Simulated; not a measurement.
Method: DFT PBE, scalar-relativistic, plane waves, PAW. Settings: cutoff 420 eV, Γ-centred meshes spaced at most about 0.3 Å⁻¹, and about 0.25 Å⁻¹ or finer for metals (2π included), Gaussian smearing. No spin polarisation in the final relaxations.

These are static total energies at zero pressure. All come from trial cells, and lower structures may exist.

Question: These unrelaxed guesses for IrRu4 are each relaxed within their symmetry. Order them by the energy at which they end, lowest first.
A.

```xyz
5
Lattice="-2.9911 2.9911 1.8917 2.9911 -2.9911 1.8917 2.9911 2.9911 -1.8917" Properties=species:S:1:pos:R:3 pbc="T T T"
Ru    1.1964    2.3929    1.8917
Ru    2.3929   -1.1964    1.8917
Ru    0.5982    4.1875    0.0000
Ru    1.7947    0.5982    0.0000
Ir    0.0000    0.0000    1.8917
```

B.

```xyz
10
Lattice="2.7049 0.0000 0.0000 -1.3525 2.3425 0.0000 0.0000 0.0000 21.3681" Properties=species:S:1:pos:R:3 pbc="T T T"
Ru    0.0000    1.5617   13.8892
Ru    0.0000    1.5617   18.1629
Ru    0.0000    1.5617    1.0684
Ru    0.0000    1.5617    9.6156
Ru    1.3525    0.7808   20.2997
Ru    1.3525    0.7808    3.2052
Ru    1.3525    0.7808    7.4788
Ru    1.3525    0.7808   11.7524
Ir    0.0000    1.5617    5.3420
Ir    1.3525    0.7808   16.0260
```

Answer: B (ends in P6_3/mmc, 0 meV/atom), A (ends in I4/m, 66 meV/atom).

These runs have no spin–orbit coupling, which can matter for Ir. Cells relaxed within their symmetry can be saddle points. Some structure types and database cells were kept out of the candidates from the start, so a known form may be missing.

Run times: of two of the runs behind this (PBE cell relaxation; inputs of 5 to 10 atoms), the shorter needed 3.1 min of wall time and the longer 6.4 min, on one thread of Arm Neoverse V2. Launch command: `dft run input.yaml --threads 1 --pin off --max-ram 2560MiB --backend cpu --events-out ev --progress --plain --runs-dir out`. The hosts were shared, so the times are rough. The program was a development build.
